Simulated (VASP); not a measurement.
# Ag (a cell with a defect) in VASP: a series of runs

One crystal, Ag (a cell with a defect), is run at these levels: PBE, PBEsol, LDA; tasks: relaxation of the atoms.

Program: VASP 6.6.1. These are calculated values, not measurements. Logs are shortened: lines on timing, memory, paths and dates and some standing lists are left out, and cuts for length are marked.

## Step 1: The crystal as given

The cell holds a defect, 31 atoms: a = 8.294 Å, b = 8.294 Å, c = 8.294 Å, α = 90.00°, β = 90.00°, γ = 90.00°.

The cell was built by a generator and needn't be a form met in nature.

## Step 2: Relaxation of the atoms, PBE

The input, INCAR:

```
PREC = Accurate
ENCUT = 320
EDIFF = 1E-6
ISMEAR = -1
SIGMA = 0.05
LREAL = F
LASPH = T
NELM = 100
ALGO = Normal
ISIF = 2
LWAVE = F
LCHARG = F
GGA = PE
IBRION = 2
NSW = 40
EDIFFG = -0.02
```

The input, KPOINTS:

```
Automatic mesh
0
Gamma
  5 5 5
```

The input, POSCAR:

```
Ag
1.0
    8.2940000000      0.0000000000      0.0000000000
    0.0000000000      8.2940000000      0.0000000000
    0.0000000000      0.0000000000      8.2940000000
Ag
31
Direct
    0.0000000000      0.0000000000      0.5000000000
    0.0000000000      0.5000000000      0.0000000000
    0.0000000000      0.5000000000      0.5000000000
    0.5000000000      0.0000000000      0.0000000000
    0.5000000000      0.0000000000      0.5000000000
    0.5000000000      0.5000000000      0.0000000000
    0.5000000000      0.5000000000      0.5000000000
    0.0000000000      0.2500000000      0.2500000000
    0.0000000000      0.2500000000      0.7500000000
    0.0000000000      0.7500000000      0.2500000000
    0.0000000000      0.7500000000      0.7500000000
    0.5000000000      0.2500000000      0.2500000000
    0.5000000000      0.2500000000      0.7500000000
    0.5000000000      0.7500000000      0.2500000000
    0.5000000000      0.7500000000      0.7500000000
    0.2500000000      0.0000000000      0.2500000000
    0.2500000000      0.0000000000      0.7500000000
    0.2500000000      0.5000000000      0.2500000000
    0.2500000000      0.5000000000      0.7500000000
    0.7500000000      0.0000000000      0.2500000000
    0.7500000000      0.0000000000      0.7500000000
    0.7500000000      0.5000000000      0.2500000000
    0.7500000000      0.5000000000      0.7500000000
    0.2500000000      0.2500000000      0.0000000000
    0.2500000000      0.2500000000      0.5000000000
    0.2500000000      0.7500000000      0.0000000000
    0.2500000000      0.7500000000      0.5000000000
    0.7500000000      0.2500000000      0.0000000000
    0.7500000000      0.2500000000      0.5000000000
    0.7500000000      0.7500000000      0.0000000000
    0.7500000000      0.7500000000      0.5000000000
```

Potentials or basis: VASP PAW PBE potentials, release 64 (Ag).

On the command line:

```
> cat potpaw_PBE.64/Ag/POTCAR > POTCAR
> mpirun -np 1 vasp_std > vasp.out
```

OUTCAR:

```text
PREC = Accurate
   ENCUT = 320
   EDIFF = 1E-6
   ISMEAR = -1
   LREAL = F
   LASPH = T
   NELM = 100
   ISIF = 2
   GGA = PE
   IBRION = 2
   NSW = 40
   EDIFFG = -0.02

 ion  position               nearest neighbor table
   1  0.000  0.000  0.500-   8 2.93   9 2.93  10 2.93  11 2.93  16 2.93  17 2.93  20 2.93  21 2.93
                            25 2.93  27 2.93  29 2.93  31 2.93
   2  0.000  0.500  0.000-   8 2.93   9 2.93  10 2.93  11 2.93  18 2.93  19 2.93  22 2.93  23 2.93
                            24 2.93  26 2.93  28 2.93  30 2.93
   3  0.000  0.500  0.500-   8 2.93   9 2.93  10 2.93  11 2.93  18 2.93  19 2.93  22 2.93  23 2.93
                            25 2.93  27 2.93  29 2.93  31 2.93
   4  0.500  0.000  0.000-  12 2.93  13 2.93  14 2.93  15 2.93  16 2.93  17 2.93  20 2.93  21 2.93
                            24 2.93  26 2.93  28 2.93  30 2.93
   5  0.500  0.000  0.500-  12 2.93  13 2.93  14 2.93  15 2.93  16 2.93  17 2.93  20 2.93  21 2.93
                            25 2.93  27 2.93  29 2.93  31 2.93
   6  0.500  0.500  0.000-  12 2.93  13 2.93  14 2.93  15 2.93  18 2.93  19 2.93  22 2.93  23 2.93
                            24 2.93  26 2.93  28 2.93  30 2.93
   7  0.500  0.500  0.500-  12 2.93  13 2.93  14 2.93  15 2.93  18 2.93  19 2.93  22 2.93  23 2.93
                            25 2.93  27 2.93  29 2.93  31 2.93
   8  0.000  0.250  0.250-   1 2.93   2 2.93   3 2.93  16 2.93  18 2.93  20 2.93  22 2.93  24 2.93
                            25 2.93  28 2.93  29 2.93
   9  0.000  0.250  0.750-   1 2.93   2 2.93   3 2.93  17 2.93  19 2.93  21 2.93  23 2.93  24 2.93
[... 31 lines left out ...]
  25  0.250  0.250  0.500-   1 2.93   3 2.93   5 2.93   7 2.93   8 2.93   9 2.93  12 2.93  13 2.93
                            16 2.93  17 2.93  18 2.93  19 2.93
  26  0.250  0.750  0.000-   2 2.93   4 2.93   6 2.93  10 2.93  11 2.93  14 2.93  15 2.93  16 2.93
                            17 2.93  18 2.93  19 2.93
  27  0.250  0.750  0.500-   1 2.93   3 2.93   5 2.93   7 2.93  10 2.93  11 2.93  14 2.93  15 2.93
                            16 2.93  17 2.93  18 2.93  19 2.93
  28  0.750  0.250  0.000-   2 2.93   4 2.93   6 2.93   8 2.93   9 2.93  12 2.93  13 2.93  20 2.93
                            21 2.93  22 2.93  23 2.93
  29  0.750  0.250  0.500-   1 2.93   3 2.93   5 2.93   7 2.93   8 2.93   9 2.93  12 2.93  13 2.93
                            20 2.93  21 2.93  22 2.93  23 2.93
  30  0.750  0.750  0.000-   2 2.93   4 2.93   6 2.93  10 2.93  11 2.93  14 2.93  15 2.93  20 2.93
                            21 2.93  22 2.93  23 2.93
  31  0.750  0.750  0.500-   1 2.93   3 2.93   5 2.93   7 2.93  10 2.93  11 2.93  14 2.93  15 2.93
                            20 2.93  21 2.93  22 2.93  23 2.93

  LATTYP: Found a simple cubic cell.
 ALAT       =     8.2940000000

  Lattice vectors:

 A1 = (   8.2940000000,   0.0000000000,   0.0000000000)
 A2 = (   0.0000000000,   8.2940000000,   0.0000000000)
 A3 = (   0.0000000000,   0.0000000000,   8.2940000000)

Analysis of symmetry for initial positions (statically):
=====================================================================
 Subroutine PRICEL returns:
 Original cell was already a primitive cell.

 Routine SETGRP: Setting up the symmetry group for a
 simple cubic supercell.

 Subroutine GETGRP returns: Found 48 space group operations
 (whereof 48 operations were pure point group operations)
 out of a pool of 48 trial point group operations.

The static configuration has the point symmetry O_h .

Analysis of symmetry for dynamics (positions and initial velocities):
=====================================================================
 Subroutine PRICEL returns:
 Original cell was already a primitive cell.

 Routine SETGRP: Setting up the symmetry group for a
 simple cubic supercell.

 Subroutine GETGRP returns: Found 48 space group operations
 (whereof 48 operations were pure point group operations)
 out of a pool of 48 trial point group operations.

The dynamic configuration has the point symmetry O_h .

 Subroutine INISYM returns: Found 48 space group operations
 (whereof 48 operations are pure point group operations),
 and found     1 'primitive' translations

----------------------------------------------------------------------------------------

                                     Primitive cell

  volume of cell :     570.5479

  direct lattice vectors                    reciprocal lattice vectors
     8.294000000  0.000000000  0.000000000     0.120569086  0.000000000  0.000000000
     0.000000000  8.294000000  0.000000000     0.000000000  0.120569086  0.000000000
     0.000000000  0.000000000  8.294000000     0.000000000  0.000000000  0.120569086

  length of vectors
     8.294000000  8.294000000  8.294000000     0.120569086  0.120569086  0.120569086

  position of ions in fractional coordinates (direct lattice)
     0.000000000  0.000000000  0.500000000
     0.000000000  0.500000000  0.000000000
     0.000000000  0.500000000  0.500000000
     0.500000000  0.000000000  0.000000000
     0.500000000  0.000000000  0.500000000
     0.500000000  0.500000000  0.000000000
[... 23 lines left out ...]
     0.750000000  0.750000000  0.000000000
     0.750000000  0.750000000  0.500000000

  ion indices of the primitive-cell ions
   primitive index   ion index
                 1           1
                 2           2
                 3           3
                 4           4
                 5           5
                 6           6
[... 23 lines left out ...]
                30          30
                31          31

----------------------------------------------------------------------------------------

 KPOINTS: Automatic mesh

Automatic generation of k-mesh.
 Grid dimensions read from file:
 generate k-points for:    5    5    5

 Generating k-lattice:

  Cartesian coordinates                     Fractional coordinates (reciprocal lattice)
     0.024113817  0.000000000  0.000000000     0.200000000  0.000000000  0.000000000
     0.000000000  0.024113817  0.000000000     0.000000000  0.200000000  0.000000000
     0.000000000  0.000000000  0.024113817     0.000000000  0.000000000  0.200000000

  Length of vectors
     0.024113817  0.024113817  0.024113817

  Shift w.r.t. Gamma in fractional coordinates (k-lattice)
     0.000000000  0.000000000  0.000000000

 Subroutine IBZKPT returns following result:
 ===========================================

 Found     10 irreducible k-points:

 Following reciprocal coordinates:
            Coordinates               Weight
  0.000000  0.000000  0.000000      1.000000
  0.200000  0.000000  0.000000      6.000000
  0.400000  0.000000  0.000000      6.000000
  0.200000  0.200000  0.000000     12.000000
  0.400000  0.200000  0.000000     24.000000
  0.400000  0.400000  0.000000     12.000000
  0.200000  0.200000  0.200000      8.000000
  0.400000  0.200000  0.200000     24.000000
  0.400000  0.400000  0.200000     24.000000
  0.400000  0.400000  0.400000      8.000000
   k-points           NKPTS =     10   k-points in BZ     NKDIM =     10   number of bands    NBANDS=    204
   number of dos      NEDOS =    301   number of ions     NIONS =     31
   total plane-waves  NPLWV = 110592
   dimension x,y,z NGX =    48 NGY =   48 NGZ =   48
   dimension x,y,z NGXF=    96 NGYF=   96 NGZF=   96
   ions per type =              31
   NGX,Y,Z   is equivalent  to a cutoff of   9.62,  9.62,  9.62 a.u.
   NGXF,Y,Z  is equivalent  to a cutoff of  19.24, 19.24, 19.24 a.u.
 SYSTEM =  unknown system
   PREC   = accura    normal or accurate (medium, high low for compatibility)
   ISTART =      0    job   : 0-new  1-cont  2-samecut
   ICHARG =      2    charge: 1-file 2-atom 10-const
   ISPIN  =      1    spin polarized calculation?
   LNONCOLLINEAR =      F non collinear calculations
   LSORBIT =      F    spin-orbit coupling
   LASPH  =      T    aspherical Exc in radial PAW
   ENCUT  =  320.0 eV  23.52 Ry    4.85 a.u.  12.10 12.10 12.10*2*pi/ulx,y,z
   NELM   =    100;   NELMIN=  2; NELMDL= -5     # of ELM steps
   EDIFF  = 0.1E-05   stopping-criterion for ELM
   LREAL  =      F    real-space projection
   EDIFFG = -.2E-01   stopping-criterion for IOM
   NSW    =     40    number of steps for IOM
   IBRION =      2    ionic relax: 0-MD 1-quasi-New 2-CG
   NFREE  =      1    steps in history (QN), initial steepest desc. (CG)
   ISIF   =      2    stress and relaxation
   ISYM   =      2    0-nonsym 1-usesym 2-fastsym
   POTIM  = 0.5000    time-step for ionic-motion
   TEBEG  =    0.0;   TEEND  =   0.0 temperature during run
   PSTRESS=    0.0 pullay stress
   NELECT =     341.0000    total number of electrons
   NUPDOWN=      -1.0000    fix difference up-down
   EMIN   =  10.00;   EMAX   =-10.00  energy-range for DOS
   EFERMI =   0.00;   METHOD = LEGACY
   ISMEAR =    -1;   SIGMA  =   0.05  broadening in eV -4-tet -1-fermi 0-gaus
   EFERMI_NEDOS =   21; number of points for ismear=-14 and -15
   IALGO  =     38    algorithm
   IMIX   =      4    mixing-type and parameters
     AMIX     =   0.40;   BMIX     =  1.00
     AMIX_MAG =   1.60;   BMIX_MAG =  1.00
  volume/ion in A,a.u.               =      18.40       124.20
  Fermi-wavevector in a.u.,A,eV,Ry     =   1.378994  2.605920 25.873157  1.901623
  Thomas-Fermi vector in A             =   2.504004
   LORBIT       =      0    0 simple, 1 ext, 2 COOP (PROOUT), +10 PAW based schemes
   GGA     = PE    functional components
   LHFCALC =     F    Hartree Fock is set to
   AEXX    =    0.0000 exact exchange contribution
   IVDW    =     0    specifies the selected vdW correction
   LEPSILON=     F    determine dielectric tensor
   LRPA    =     F    only Hartree local field effects (RPA)
 conjugate gradient relaxation of ions
 non-spin polarized calculation
  energy-cutoff  :      320.00
  volume of cell :      570.55
 maximum number of plane-waves:      7443
   NGX = 25   NGY = 25   NGZ = 25

--------------------------------------- Ionic step        1  -------------------------------------------

 number of electron     341.0000349 magnetization

 Free energy of the ion-electron system (eV)
  ---------------------------------------------------
  ext. energy  EPLUGINS =         0.00000000
  ---------------------------------------------------
  free energy    TOTEN  =       -83.65932161 eV

  energy without entropy =      -83.58351271  energy(sigma->0) =      -83.62141716

------------------------ aborting loop because EDIFF is reached ----------------------------------------

  FORCE on cell =-STRESS in cart. coord.  units (eV):
  Direction    XX          YY          ZZ          XY          YZ          ZX
  --------------------------------------------------------------------------------------
  -------------------------------------------------------------------------------------
  Total       -4.5545268     -4.5545268     -4.5545268      0.0000000     -0.0000000      0.0000000
  in kB      -12.7897409    -12.7897409    -12.7897409      0.0000000     -0.0000000      0.0000000
  external PRESSURE =     -12.7897409 kB  Pullay stress =       0.0000000 kB
[... 247 lines left out ...]
--------------------------------------- Ionic step        5  -------------------------------------------

 number of electron     341.0000215 magnetization

 Free energy of the ion-electron system (eV)
  ---------------------------------------------------
  ext. energy  EPLUGINS =         0.00000000
  ---------------------------------------------------
  free energy    TOTEN  =       -83.68993417 eV

  energy without entropy =      -83.61435815  energy(sigma->0) =      -83.65214616

 E-fermi :   7.4616     XC(G=0): -11.7267

 val. band max:        7.4523319937   @ k =   0.4000   0.0000   0.0000
 cond. band min:       7.4822555215   @ k =   0.4000   0.4000   0.0000
 fundamental gap:      0.0299235278
 Fermi energy:         7.4616065584

 k-point     1 :       0.0000    0.0000    0.0000
  band No.  band energies     occupation
      1       0.1184      2.00000
      2       1.3115      2.00000
      3       1.3697      2.00000
      4       1.3697      2.00000
      5       1.3697      2.00000
      6       1.3817      2.00000
[... 1839 lines left out ...]
    181       9.2591      0.00000
    182       9.4144      0.00000
 [bands above 182 left out]

------------------------ aborting loop because EDIFF is reached ----------------------------------------

  FORCE on cell =-STRESS in cart. coord.  units (eV):
  Direction    XX          YY          ZZ          XY          YZ          ZX
  --------------------------------------------------------------------------------------
  -------------------------------------------------------------------------------------
  Total       -5.1552277     -5.1552277     -5.1552277      0.0000000     -0.0000000      0.0000000
  in kB      -14.4765922    -14.4765922    -14.4765922      0.0000000     -0.0000000      0.0000000
  external PRESSURE =     -14.4765922 kB  Pullay stress =       0.0000000 kB
[... 46 lines left out ...]
  FREE ENERGIE OF THE ION-ELECTRON SYSTEM (eV)
  ---------------------------------------------------
  free  energy   TOTEN  =       -83.6899341686 eV

  energy  without entropy=      -83.6143581516  energy(sigma->0) =      -83.65214616

 reached required accuracy - stopping structural energy minimisation
```

Wall time 28 min (1 thread of Intel Xeon 6975P-C (Granite Rapids), shared host); peak memory 0.54 GiB.

Results:

```
Free energy                  : -83.6899 eV
Energy gained by relaxing    : 1.0 meV/atom
Ionic steps                  : 5
Pressure after relaxing      : -1.4 GPa
Largest force after relaxing : 0.015 eV/Å
Band gap on the k mesh       : none (metal or under the smearing width)
```

Forces on the atoms (eV/Å):
```
Ag   0.000  0.000  0.000
Ag   0.000  0.000  0.000
Ag   0.000  0.000  0.000
Ag   0.000  0.000  0.000
Ag   0.000  0.000  0.000
Ag   0.000  0.000  0.000
Ag   0.000  0.000  0.000
Ag   0.000  0.001  0.001
Ag   0.000  0.001 -0.001
Ag   0.000 -0.001  0.001
Ag   0.000 -0.001 -0.001
Ag   0.000 -0.011 -0.011
Ag   0.000 -0.011  0.011
Ag   0.000  0.011 -0.011
Ag   0.000  0.011  0.011
Ag   0.001  0.000  0.001
Ag   0.001  0.000 -0.001
Ag  -0.011  0.000 -0.011
Ag  -0.011  0.000  0.011
Ag  -0.001  0.000  0.001
Ag  -0.001  0.000 -0.001
Ag   0.011  0.000 -0.011
Ag   0.011  0.000  0.011
Ag   0.001  0.001  0.000
Ag  -0.011 -0.011  0.000
Ag   0.001 -0.001  0.000
Ag  -0.011  0.011  0.000
Ag  -0.001  0.001  0.000
Ag   0.011 -0.011  0.000
Ag  -0.001 -0.001  0.000
Ag   0.011  0.011  0.000
```

The path:
| step | energy change (eV) | largest force (eV/Å) | pressure (GPa) |
| --- | --- | --- | --- |
| 1 | 0.0000 | 0.1496 | -1.28 |
| 2 | -0.0116 | 0.1172 | -1.33 |
| 3 | -0.0294 | 0.0283 | -1.43 |
| 4 | -0.0299 | 0.0315 | -1.44 |
| 5 | -0.0306 | 0.0155 | -1.45 |

Final structure:
```
Ag
1.0
     8.29400    0.00000    0.00000
     0.00000    8.29400    0.00000
     0.00000    0.00000    8.29400
Ag
31
Cartesian
  0.0000 0.0000 4.1470
  0.0000 4.1470 0.0000
  0.0000 4.1470 4.1470
  4.1470 0.0000 0.0000
  4.1470 0.0000 4.1470
  4.1470 4.1470 0.0000
  4.1470 4.1470 4.1470
  0.0000 2.0498 2.0498
  0.0000 2.0498 6.2442
  0.0000 6.2442 2.0498
  0.0000 6.2442 6.2442
  4.1470 2.0708 2.0708
  4.1470 2.0708 6.2232
  4.1470 6.2232 2.0708
  4.1470 6.2232 6.2232
  2.0498 0.0000 2.0498
  2.0498 0.0000 6.2442
  2.0708 4.1470 2.0708
  2.0708 4.1470 6.2232
  6.2442 0.0000 2.0498
  6.2442 0.0000 6.2442
  6.2232 4.1470 2.0708
  6.2232 4.1470 6.2232
  2.0498 2.0498 0.0000
  2.0708 2.0708 4.1470
  2.0498 6.2442 0.0000
  2.0708 6.2232 4.1470
  6.2442 2.0498 0.0000
  6.2232 2.0708 4.1470
  6.2442 6.2442 8.2940
  6.2232 6.2232 4.1470
```

(Continued in part 2 of 2.)
